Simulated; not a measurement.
TlF in the NiAs structure was relaxed with 5 functionals, cell and atoms free, the symmetry of the start kept (meshes: PBE 12×12×6, r2SCAN 12×12×4, PBEsol 12×12×4, LDA 12×12×4, HSE06 6×6×2). The calculation is spin-unpolarised, and the structure need not be a phase that has been made.

The LDA result:
```
CELL_PARAMETERS angstrom
3.64656 0.00000 0.00000
-1.82328 3.15802 0.00000
0.00000 0.00000 6.81090
ATOMIC_POSITIONS crystal
Tl 0.00000 0.00000 0.00000
Tl 0.00000 0.00000 0.50000
F 0.33333 0.66667 0.25000
F 0.66667 0.33333 0.75000
```

Space group P6_3/mmc (No. 194), hexagonal; conventional cell a = 3.647 Å, c = 6.811 Å, 19.61 Å³ an atom. Tl has 6 F at 2.71 Å; F has 6 Tl at 2.71 Å.

(1) Order the functionals by the relaxed volume, smallest first.
A. HSE06
B. r2SCAN
C. LDA
D. PBEsol
E. PBE

(2) What lattice does HSE06 give?

(3) How does the cell change with PBE?

(4) Held at the r2SCAN cell, what mean stress do LDA and PBE find, and does its sign point to their own minimum?

Answers

(1) C (19.61 Å³/atom), D (21.01 Å³/atom), B (21.49 Å³/atom), A (22.60 Å³/atom), E (22.97 Å³/atom).

(2) a = 3.851 Å, c = 7.039 Å; the volume differs by +15.3 % from LDA's. Around Tl lie 6 F at 2.84 Å; around F lie 6 Tl at 2.84 Å.

(3) a = 3.889 Å, c = 7.015 Å; the volume differs by +17.1 % from LDA's. Around Tl lie 6 F at 2.85 Å; around F lie 6 Tl at 2.85 Å.

(4) Yes. LDA -3.51 GPa, and its relaxed volume is -8.8 % from r2SCAN's; PBE +2.24 GPa, and its relaxed volume is +6.9 % from r2SCAN's. Compression counts positive, so a positive stress asks for a larger cell.

Wall-clock times with 4 atoms in the input: LDA single point, 8 s; PBE band structure, 11 s; PBEsol relaxation, 37 s; LDA relaxation, 41 s; r2SCAN relaxation, 76 s; PBE relaxation, 2.4 min; HSE06 relaxation, 4.9 min. They ran on 2 threads of Intel Xeon at 2.5 GHz (Skylake/Cascade Lake). Each time covers all that its run computed. The hosts were shared, so the times are rough. The program was a development build.
